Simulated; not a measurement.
Structure: MoOTe as a Janus 1T monolayer, at its r2SCAN minimum. The sheet's in-plane cell has a = 3.229 Å, b = 3.229 Å (γ = 120.0°), and its outermost atoms lie 2.91 Å apart along the normal. Mo has 3 O at 2.07 Å and 3 Te at 2.74 Å; O has 3 Mo at 2.07 Å; Te has 3 Mo at 2.74 Å and 6 Te at 3.23 Å.

The questions ask for values computed with an electronic-structure code on this geometry. (Calculated; non-magnetic; the phase may be known or hypothetical.)

Given (12×12×1 mesh): PBE gives no gap: the lowest nominally empty band dips 0.21 eV below the top of the last filled one (its bottom at K, the top at Γ), so the cell is a metal or semimetal at this level.

(1) What does LDA give for the gap (12×12×1 mesh)?

(2) What does PBE+SOC give for the gap (12×12×1 mesh)?

(3) Estimate the gap with r2SCAN on 12×12×1.

(4) What do these levels agree on?

## Answers

(1) LDA gives no gap: the lowest nominally empty band dips 0.21 eV below the top of the last filled one (its bottom at K, the top at Γ), so the cell is a metal or semimetal at this level.

(2) PBE+SOC gives no gap: the lowest nominally empty band dips 0.23 eV below the top of the last filled one (its bottom at K, the top at Γ), so the cell is a metal or semimetal at this level.

(3) With r2SCAN the bands overlap by 0.21 eV (counted from 1, band 18 peaks at Γ and band 19 bottoms out at K): no gap.

(4) No level opens a gap, but no hybrid is among them, and semilocal functionals can close a real gap.

Only the levels marked +SOC include spin-orbit coupling.

Time and hardware: 6 timed runs behind this (inputs of 3 atoms) needed 6 to 28 s of wall time each (median 11 s), on 2 threads of AMD EPYC 7R13 (Zen 3), plus one NVIDIA H100 GPU for 3 of the runs. For example: LDA single point, 6 s on 2 threads; PBE relaxation, 28 s on one NVIDIA H100 GPU, with 2 threads. The times give a sense of scale, and aren't a controlled comparison. The hosts were shared with other jobs. The program was a development build.
